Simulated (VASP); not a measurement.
# Ge: an input that fails (parallel tempering)

Ge, Fd-3m (no. 227), 8 atoms in the cell.

01/INCAR:
```
GGA = PE
PREC = Normal
ENCUT = 200
EDIFF = 1e-05
NELMIN = 4
NELM = 60
ALGO = Normal
LREAL = Auto
LASPH = .TRUE.
ISMEAR = 0
SIGMA = 0.05
ISYM = 0
LWAVE = .FALSE.
LCHARG = .FALSE.
IBRION = 0
NSW = 200
POTIM = 3.0
ISIF = 2
RANDOM_SEED = 340556 0 0
MDALGO = 3
LANGEVIN_GAMMA = 10
IMAGES = 3
LTEMPER = .TRUE.
NTEMPER = 5
TEBEG = 500
TEEND = 500
```

02/INCAR:
```
GGA = PE
PREC = Normal
ENCUT = 200
EDIFF = 1e-05
NELMIN = 4
NELM = 60
ALGO = Normal
LREAL = Auto
LASPH = .TRUE.
ISMEAR = 0
SIGMA = 0.05
ISYM = 0
LWAVE = .FALSE.
LCHARG = .FALSE.
IBRION = 0
NSW = 200
POTIM = 3.0
ISIF = 2
RANDOM_SEED = 340557 0 0
MDALGO = 3
LANGEVIN_GAMMA = 10
IMAGES = 3
LTEMPER = .TRUE.
NTEMPER = 5
TEBEG = 1000
TEEND = 1000
```

03/INCAR:
```
GGA = PE
PREC = Normal
ENCUT = 200
EDIFF = 1e-05
NELMIN = 4
NELM = 60
ALGO = Normal
LREAL = Auto
LASPH = .TRUE.
ISMEAR = 0
SIGMA = 0.05
ISYM = 0
LWAVE = .FALSE.
LCHARG = .FALSE.
IBRION = 0
NSW = 200
POTIM = 3.0
ISIF = 2
RANDOM_SEED = 340558 0 0
MDALGO = 3
LANGEVIN_GAMMA = 10
IMAGES = 3
LTEMPER = .TRUE.
NTEMPER = 5
TEBEG = 1500
TEEND = 1500
```

INCAR:
```
SYSTEM = Ge
ALGO = Normal
EDIFF = 1E-5
ENCUT = 200
GGA = PE
IBRION = 0
IMAGES = 3
ISIF = 2
ISMEAR = 0
ISYM = 0
LANGEVIN_GAMMA = 10
LASPH = .TRUE.
LCHARG = .FALSE.
LREAL = Auto
LTEMPER = .TRUE.
LWAVE = .FALSE.
MDALGO = 3
NELM = 60
NELMIN = 4
NSW = 200
NTEMPER = 5
POTIM = 3.0
PREC = Normal
RANDOM_SEED = 340556 0 0
SIGMA = 0.05
TEBEG = 500
TEEND = 500
```

KPOINTS:
```
k-points
0
Monkhorst-Pack
  2 2 2
```

01/POSCAR:
```
Ge
1.0
    5.6578200000      0.0000000000      0.0000000000
    0.0000000000      5.6578200000      0.0000000000
    0.0000000000      0.0000000000      5.6578200000
Ge
8
Direct
    0.2500000000      0.2500000000      0.2500000000
    0.5000000000      0.0000000000      0.5000000000
    0.2500000000      0.7500000000      0.7500000000
    0.5000000000      0.5000000000      0.0000000000
    0.7500000000      0.2500000000      0.7500000000
    0.0000000000      0.0000000000      0.0000000000
    0.7500000000      0.7500000000      0.2500000000
    0.0000000000      0.5000000000      0.5000000000
```

02/POSCAR:
```
Ge
1.0
    5.6578200000      0.0000000000      0.0000000000
    0.0000000000      5.6578200000      0.0000000000
    0.0000000000      0.0000000000      5.6578200000
Ge
8
Direct
    0.2500000000      0.2500000000      0.2500000000
    0.5000000000      0.0000000000      0.5000000000
    0.2500000000      0.7500000000      0.7500000000
    0.5000000000      0.5000000000      0.0000000000
    0.7500000000      0.2500000000      0.7500000000
    0.0000000000      0.0000000000      0.0000000000
    0.7500000000      0.7500000000      0.2500000000
    0.0000000000      0.5000000000      0.5000000000
```

03/POSCAR:
```
Ge
1.0
    5.6578200000      0.0000000000      0.0000000000
    0.0000000000      5.6578200000      0.0000000000
    0.0000000000      0.0000000000      5.6578200000
Ge
8
Direct
    0.2500000000      0.2500000000      0.2500000000
    0.5000000000      0.0000000000      0.5000000000
    0.2500000000      0.7500000000      0.7500000000
    0.5000000000      0.5000000000      0.0000000000
    0.7500000000      0.2500000000      0.7500000000
    0.0000000000      0.0000000000      0.0000000000
    0.7500000000      0.7500000000      0.2500000000
    0.0000000000      0.5000000000      0.5000000000
```

Commands:
```
cat potpaw_PBE.64/Ge/POTCAR > POTCAR
mpirun -np 4 vasp_std > vasp.out
```

VASP stops with:
```
M_divide: can not subdivide            4 nodes by           3
```

Cause: ranks not divisible by the images.

The VASP run behind this (8 atoms in its input) lasted 0.4 s of wall time on 4 MPI ranks of AMD EPYC 9R45 (Zen 5). The host was shared with other jobs, which can slow a run.
